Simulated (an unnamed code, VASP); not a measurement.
# MgO: VASP beside the unnamed code, part 2 of 2

Wanted: the spread between two codes on one cell, functional and k mesh. The cell is taken from a series of runs on this material, whose earlier steps may have relaxed, scaled, displaced or heated it; both programs get it as it stands.

VASP 6.6.1 and the unnamed code.

So far: Starting point; VASP: zone-centre phonons, PBEsol.

### 3. The unnamed code: zone-centre phonons, PBEsol

Level of this step: the unnamed code beside VASP: Kohn-Sham DFT, plane waves, PBEsol (unnamed code).

The unnamed code runs on its PAW soft_1 files.

The same cell, functional and mesh now go to the unnamed code, which takes its cutoff from its data sets.

Contents of input.yaml:

```yaml
crystal:
  lattice:
    - [2.0344611919, 2.0344611919, 0.0]
    - [-2.0344611919, 2.0344611919, 0.0]
    - [0.0, 0.0, 28.01000518]
  atoms:
    - { symbol: Mg, position: [0.0, 0.0, 0.2320661251] }
    - { symbol: Mg, position: [0.5, 0.5, 0.3072054638] }
    - { symbol: O, position: [0.5, 0.5, 0.2302099025] }
    - { symbol: O, position: [0.0, 0.0, 0.3090616865] }
  periodic: [true, true, false]
kpoints:
  mp_grid: { grid: [8, 8, 1] }
hamiltonian:
  xc: pbesol
  pseudopotentials: { kind: paw, paw: { folder: soft_1 }, xc_functional: pbe }
scf:
  occupations: { method: fixed }
output:
  eigenvalues: true
phonons:
  method: dfpt
  qmesh: [4, 4, 1]
  temperatures: { t_max: 1000, t_step: 50 }
  qpath:
    path: [[0.0, 0.0, 0.0], [0.0, 0.5, 0.0], [0.5, 0.5, 0.0], [0.0, 0.0, 0.0]]
    npoints: 10
  isolated: true
  non_analytic_term:
    high_frequency_dielectric_tensor: [[1.4118, 0.0, 0.0], [0.0, 1.4118, 0.0], [0.0, 0.0, 1.1406]]
    born_effective_charges:
      - { species: Mg, tensor: [[1.9954, 0.0, 0.0], [0.0, 1.9954, 0.0], [0.0, 0.0, 0.5115]] }
      - { species: Mg, tensor: [[1.9954, 0.0, 0.0], [0.0, 1.9954, 0.0], [0.0, 0.0, 0.5115]] }
      - { species: O, tensor: [[-1.9954, 0.0, 0.0], [0.0, -1.9954, 0.0], [0.0, 0.0, -0.5115]] }
      - { species: O, tensor: [[-1.9954, 0.0, 0.0], [0.0, -1.9954, 0.0], [0.0, 0.0, -0.5115]] }
    source: "zone-centre run at this cell"
```

Run with:

```sh
> dft run input.yaml --threads 8 --pin off --max-ram 16384MiB --backend cpu --events-out ev --progress --plain --runs-dir out
```

Numbers of over 12 decimals in the logs are rounded to 6 here.

Output:

```text
Warning: phonons: the dynamical matrix that this run interpolates holds no multipole term above the dipole-dipole one, and a site of this crystal is no centre of inversion, so its interpolated transverse optical and acoustic branches and sound speeds can stay off near Gamma, and the density of states and the thermodynamics with them. What a run solves at a wave vector of phonons.qpoints, Gamma apart, where the deck admits one, is free of this, and under fd what a larger phonons.supercell samples
Warning: crystal.symmetry: narrowed to the stabiliser of the run's FFT grids — unitary ops 16 → 8. A phonons.method: dfpt run fills in the rows of the dynamical matrix that it does not solve by its symmetry operations, which is exact only for operations that map its FFT grids onto themselves: filled in by any other, the frequencies could depend on the order in which like atoms are typed, or, by more than the grids' own error, on where the crystal sits among the grids' points. Excluded: 8 operations. The run can therefore solve more perturbations, solve them on more k-points, or both, and cost more. [rest of the remark cut]
Engine: dft, aarch64-unknown-linux-gnu
Pseudopotentials: kind: paw
Pseudopotential: Mg, paw, valence charge 10, recommended cutoff 420 eV (normal), soft_1/Mg.paw
Pseudopotential: O, paw, valence charge 6, recommended cutoff 420 eV (normal), soft_1/O.paw
Functional definition: PBEsol
  exchange = pbesol_x
  correlation = pbesol_c
Crystal: 4 atoms, lattice volume = 231.869 Å³
Basis set: ecut = 420 eV, 4521 PW (Γ), exchange–correlation on 40×40×384 points (8 copies of the dense FFT grid, shifted against one another)
Bands: 20, of which v1, the nominal top of the filled ones, is band 16 counted from 1 (15 counted from 0)
Symmetry: 16 space group operations
k-points: 15 of 64 (irreducible under 8 space group operations)
Non-local potential: Mg, projectors of the file, l = 0: 3, l = 1: 2, l = 2: 1
Non-local potential: O, projectors of the file, l = 0: 2, l = 1: 2, l = 2: 1
PAW form: soft (Blöchl's): semilocal exchange-correlation on the pseudo side does not see the compensation charge
PAW frozen core: Mg, regenerated for the run's functional, and the local potential with it (the file was generated under x = pbe(κ = 0.804, μ = 0.219515), c = pbe(β = 0.066725))
PAW frozen core: O, regenerated for the run's functional, and the local potential with it (the file was generated under x = pbe(κ = 0.804, μ = 0.219515), c = pbe(β = 0.066725))
PAW one-centre angular grid: Mg, 110 points (default); XC on 64 Gauss nodes
PAW one-centre angular grid: O, 110 points (default); XC on 64 Gauss nodes
Initial density: superposition of atomic densities (neutral atoms: chi_scale 0, normalization atom)
Initial wavefunctions: pseudopotential atomic-orbital guess
Functional: x = pbesol(κ = 0.804, μ = 0.123457), c = pbesol(β = 0.046)
SCF iter   1: F=—  HF=-4955.006042 eV  |F-HF|=—  |Δ(HF+E_count)|=         —  Δρ=6.90e-2  dr2=1.35e1  ethr=3.10e-3  ⟨swp⟩=8.3  Hψ=1758  notcnv=0  defer=21
preconditioner: auto → none  [insulator: Δε(μ)=7.273 eV  Ē_g=16.340 eV  n_scr=16 (ndim 8)  ℏωp=9.8 eV  f_vac=0.758  ε∞_Penn≈1.4]
SCF iter   2: F=—  HF=-4951.694193 eV  |F-HF|=—  |Δ(HF+E_count)|=    3.31e0  Δρ=5.20e-2  dr2=3.51e0  ethr=3.10e-3  ⟨swp⟩=5.8  Hψ=1015  notcnv=0  defer=27
SCF iter   3: F=—  HF=-4950.811274 eV  |F-HF|=—  |Δ(HF+E_count)|=   8.83e-1  Δρ=9.92e-3  dr2=2.20e-1  ethr=3.10e-3  ⟨swp⟩=2.9  Hψ=635  notcnv=0  defer=28
SCF iter   4: F=—  HF=-4950.772130 eV  |F-HF|=—  |Δ(HF+E_count)|=   3.91e-2  Δρ=2.87e-3  dr2=3.92e-2  ethr=6.88e-4  ⟨swp⟩=4.3  Hψ=606  notcnv=0  defer=30
SCF iter   5: F=—  HF=-4950.762255 eV  |F-HF|=—  |Δ(HF+E_count)|=   9.87e-3  Δρ=1.57e-3  dr2=7.38e-3  ethr=1.23e-4  ⟨swp⟩=2.7  Hψ=518  notcnv=0  defer=30
SCF iter   6: F=—  HF=-4950.760566 eV  |F-HF|=—  |Δ(HF+E_count)|=   1.69e-3  Δρ=3.91e-4  dr2=7.53e-4  ethr=2.31e-5  ⟨swp⟩=2.7  Hψ=462  notcnv=0  defer=30
SCF iter   7: F=—  HF=-4950.760379 eV  |F-HF|=—  |Δ(HF+E_count)|=   1.87e-4  Δρ=3.32e-5  dr2=3.90e-6  ethr=2.35e-6  ⟨swp⟩=3.0  Hψ=526  notcnv=0  defer=30
SCF iter   8: F=—  HF=-4950.760377 eV  |F-HF|=—  |Δ(HF+E_count)|=   2.09e-6  Δρ=1.03e-5  dr2=2.75e-7  ethr=1.22e-8  ⟨swp⟩=3.1  Hψ=581  notcnv=0  defer=30
SCF iter   9: F=—  HF=-4950.760388 eV  |F-HF|=—  |Δ(HF+E_count)|=   1.13e-5  Δρ=4.20e-6  dr2=2.07e-8  ethr=8.61e-10  ⟨swp⟩=3.1  Hψ=494  notcnv=0  defer=30
SCF iter  10: F=—  HF=-4950.760388 eV  |F-HF|=—  |Δ(HF+E_count)|=   6.02e-9  Δρ=6.60e-7  dr2=5.37e-10  ethr=6.45e-11  ⟨swp⟩=2.5  Hψ=504  notcnv=0  defer=30
SCF iter  11: F=—  HF=-4950.760388 eV  |F-HF|=—  |Δ(HF+E_count)|=  6.55e-11  Δρ=8.89e-8  dr2=1.60e-11  ethr=1.68e-12  ⟨swp⟩=3.4  Hψ=624  notcnv=0  defer=30
SCF iter  12: F=-4950.760388 eV  HF=-4950.760388 eV  |F-HF|=2.18e-11  |Δ(HF+E_count)|=  6.09e-11  Δρ=2.07e-8  dr2=1.15e-12  ethr=1.00e-12  ⟨swp⟩=17.5  Hψ=2610  notcnv=0
SCF 1 converged in 12 iterations: F = -4950.760388 eV  dr2 = 1.15e-12
  greatest PAW one-centre occupation: 1.000 electrons in one spin orbital (limit 2), on the Mg atom at site 1 (counted from 0), in its partial waves of l = 0
NSCF: frozen V_eff on 15 k-points
NSCF: frozen V_eff on 21 k-points
DFPT response loops at q = (0, 0, 0) (fractional): preconditioner auto → none (the input reference at scf.mixing.eps_inf says where Resta's filter doesn't serve); β = 0.50; Broyden in place of MSR1
NSCF: frozen V_eff on 128 k-points
DFPT response loops at q = (0, 0.25, 0) (fractional): mixed as the last ones told, above
NSCF: frozen V_eff on 68 k-points
DFPT response loops at q = (0, -0.5, 0) (fractional): mixed as the last ones told, above
NSCF: frozen V_eff on 72 k-points
DFPT response loops at q = (0.25, 0.25, 0) (fractional): mixed as the last ones told, above
NSCF: frozen V_eff on 128 k-points
DFPT response loops at q = (0.25, -0.5, 0) (fractional): mixed as the last ones told, above
NSCF: frozen V_eff on 42 k-points
DFPT response loops at q = (-0.5, -0.5, 0) (fractional): mixed as the last ones told, above
SCF converged after 12 iterations
Free energy (F): -4950.760388 eV
Harris-Foulkes:  -4950.760388 eV  (|F-HF|=2.18e-11)
Internal energy: -4950.760388 eV  (E = F + TS)
E sigma→0 (E₀):  -4950.760388 eV
Fermi energy:    -5.278123 eV
--- Per-component energies (eV) ---
  E_band       = -1004.012562
  E_kinetic    = 483.719052
  E_local      = -67243.676432  (includes V_loc(G=0)·N_el)
  E_nonlocal   = 495.455122
  E_hartree    = 32841.800884
  E_xc         = -197.688673
  E_vxc        = -254.530488  (∫ρ·V_xc dr)
  E_paw        = -892.361600  (= ΣΔE_a)
  E_vpaw       = -168.582900  (= ΣTr[D̂ρ^β])
  E_aug_tail   = 0.001404  (compensation charges beyond the density's cutoff)
  E_ewald      = 29561.801554
  E_core_change = 0.188300  (= ΣΔE_core)
  E_smearing   = -0.000000  (= −TS)
  E_closure    = 0.000000  (closes the sum)
  Σ components = -4950.760388   (vs F -4950.760388, Δ=0.00e0)
--- Band table (eV; the first three rows and the last of 15) ---
  k-point 0: bands = [... 12 lower, -5.8577, -5.8577, -5.2781, -5.2781, -1.6662 (-1.6662°), -0.7954 (-0.7960°), 0.2427, 0.4488]
  k-point 1: bands = [... 12 lower, -5.9055, -5.8316, -5.8194, -5.2947, -1.2177 (-1.2177°), -0.5896 (-0.5900°), 0.5562, 0.7154]
  k-point 2: bands = [... 12 lower, -6.8471, -5.7584, -5.7433, -5.3447, -0.2281 (-0.2282°), -0.0089 (-0.0090°), 1.4460, 1.5090]
  k-point 14: bands = [... 12 lower, -7.3508, -7.3508, -5.8680, -5.8680, 4.0654, 4.0654, 4.7362, 4.7362]
  ° read free of the cell's end (the report's vacuum.weakly_bound_levels)
--- Phonons (Γ-DFPT): 8 representative perturbations + reference (Σ response iterations 29) ---
  ASR residual: 3.559e-4 → 0.000e0 eV/Å²; symmetrization residual: 3.531e-6 eV/Å²
  The last average, over the group as it would stand without the narrowing to the FFT grids, took up to 1.449e-5 eV/Å² of the zone centre's force constants
  ASR residual per site (eV/Å²): 2.67e-4 3.56e-4 2.14e-4 1.48e-4
  Γ frequencies (cm⁻¹): 0.00 0.00 0.00 215.34 215.34 288.26 471.40 488.54 488.54 504.66 504.66 550.52
--- Phonons (arbitrary-q DFPT): 6 irreducible q on the 4×4×1 mesh ---
  q = [0.0000, 0.0000, 0.0000] (star 1, of the zone-centre solve; hermiticity 6.53e-7, symmetrization 6.96e-13, taken by the last average 1.34e-6): -0.00 -0.00 0.00 215.34 215.34 288.26 471.40 488.54 488.54 504.66 504.66 550.52
  q = [0.0000, 0.2500, 0.0000] (star 4, 8 solved perturbations in 416 linear systems a pass and spin channel, the states on 64 of 64 k-point pairs; hermiticity 3.82e-7, symmetrization 6.67e-11, taken by the last average 1.08e-6): 115.37 173.48 253.91 258.89 328.66 337.81 411.43 412.30 456.13 464.60 595.94 677.57
  q = [0.0000, -0.5000, 0.0000] (star 2, 8 solved perturbations in 236 linear systems a pass and spin channel, the states on 34 of 64 k-point pairs; hermiticity 1.90e-7, symmetrization 2.26e-9, taken by the last average 9.77e-7): 253.99 253.99 298.68 298.68 309.21 309.21 394.12 394.12 513.71 513.71 599.23 599.23
  q = [0.2500, 0.2500, 0.0000] (star 4, 12 solved perturbations on 36 of 64 k-point pairs; hermiticity 4.04e-7, symmetrization 8.57e-11, taken by the last average 9.16e-7): 150.32 258.16 260.91 295.32 348.93 368.40 387.40 411.81 524.12 538.07 547.20 611.52
  q = [0.2500, -0.5000, 0.0000] (star 4, 8 solved perturbations in 416 linear systems a pass and spin channel, the states on 64 of 64 k-point pairs; hermiticity 3.55e-7, symmetrization 1.46e-9, taken by the last average 9.45e-7): 238.52 238.52 277.36 277.36 351.39 351.39 456.28 456.28 506.17 506.17 580.55 580.55
  q = [-0.5000, -0.5000, 0.0000] (star 1, 8 solved perturbations in 144 linear systems a pass and spin channel, the states on 21 of 64 k-point pairs; hermiticity 3.48e-7, symmetrization 8.27e-10, taken by the last average 8.91e-7): 227.81 227.81 271.70 271.70 344.52 344.52 422.27 422.27 558.04 558.04 586.19 586.19
  sum rule: each row above includes the acoustic sum rule's correction from the zone centre's row sums; it moved no ω² by more than (2.00 cm⁻¹)²
  mesh force constants: q→R imaginary residual 1.75e-18; ASR residual 3.559e-4 → 0.000e0 eV/Å²; symmetrization residual 5.329e-15 eV/Å²
  interpolated dispersion: 31 rows × 12 modes
  density of states and harmonic sums: on the 24×24×1 q-mesh, interpolated from the force constants of a 4×4×1 supercell (with the dipole–dipole term of supplied tensors)
  largest difference from the sums on the solved wave vectors: F 4.12e-2 eV, S 5.70e-5 and C_V 1.56e-5 eV/K
  zero-point energy: 0.288006 eV/cell   skipped modes (ω ≤ 0): 3   left out of the sums: 4.34e-4 of the cell's modes: C_V's classical limit lies that fraction below 3 k_B per atom; for a crystal, a wire or a layer, F and S can be off by more, and a phonons.interpolated_qmesh denser along its periods is the remedy for the sampling
```

Elapsed: 2 min, on 8 threads of Arm Neoverse V2, shared host; peak memory 1.2 GiB.

### 4. Side by side

Known differences besides the potentials themselves: fixed occupations in the unnamed code, narrow Gaussian smearing in VASP; the unnamed code cuts the interaction across the vacuum, VASP repeats the sheet without a dipole correction; VASP's run holds the zone centre alone; the data sets hold 32 valence electrons in the unnamed code (on its PAW soft_1 files) and 16 in VASP; the cutoff is 420 eV in the unnamed code and 600 eV in VASP; the unnamed code makes its cores anew for this functional, VASP keeps those of its PBE data sets. Total energies have different zeros and are not compared.

Compared:

| quantity | unnamed code | VASP | difference |
| --- | --- | --- | --- |
| optical mode 1 to 2 (cm⁻¹) | 215.3 | 216.0 | -0.28 % |
| optical mode 3 (cm⁻¹) | 288.3 | 288.9 | -0.23 % |
| optical mode 4 (cm⁻¹) | 471.4 | 475.7 | -0.91 % |
| optical mode 5 to 6 (cm⁻¹) | 488.5 | 491.8 | -0.67 % |
| optical mode 7 to 8 (cm⁻¹) | 504.7 | 508.4 | -0.73 % |
| optical mode 9 (cm⁻¹) | 550.5 | 541.5 | +1.67 % |

Modes are paired by rising frequency, not by their patterns, so a pair may set unlike modes beside each other; they are those without the splitting of longitudinal modes. Where the cell holds vacuum, a pressure given here is an average over it and none of the material.

### 5. Summary of results

```json
{"r.m.s. difference of the optical zone-centre modes, each program's sorted by frequency (zone-centre phonons, PBEsol)": "4.1 cm⁻¹", "difference in optical mode 9 (zone-centre phonons, PBEsol)": "+1.7 %"}
```

The r.m.s. difference of the optical zone-centre modes, each program's sorted by frequency is 4.1 cm⁻¹ (zone-centre phonons, PBEsol). The data sets hold unlike numbers of valence electrons (32 in the unnamed code and 16 in VASP), so part of the differences may come from the potentials. Among the rows given in per cent, the largest difference of the zone-centre phonons, PBEsol pair is in optical mode 9, +1.7 %. Such differences can come from data sets, numerical settings and the points named under the comparisons, not from the functional's error against experiment.

[Lines on the potential files, build, host, timing and source positions are cut from VASP's logs without a mark.]

[Logs are printed without paths, hosts, clocks, repeated set-up lines and the standing remarks that a program may print on its own settings, such as how far it seeks lower states.]

[Hosts, paths, dates, database ids (printed as entryN), source tags and the programs' standing remarks are cut or masked in the printed files.]

[VASP runs that did not converge can be left out without a line of their own.]
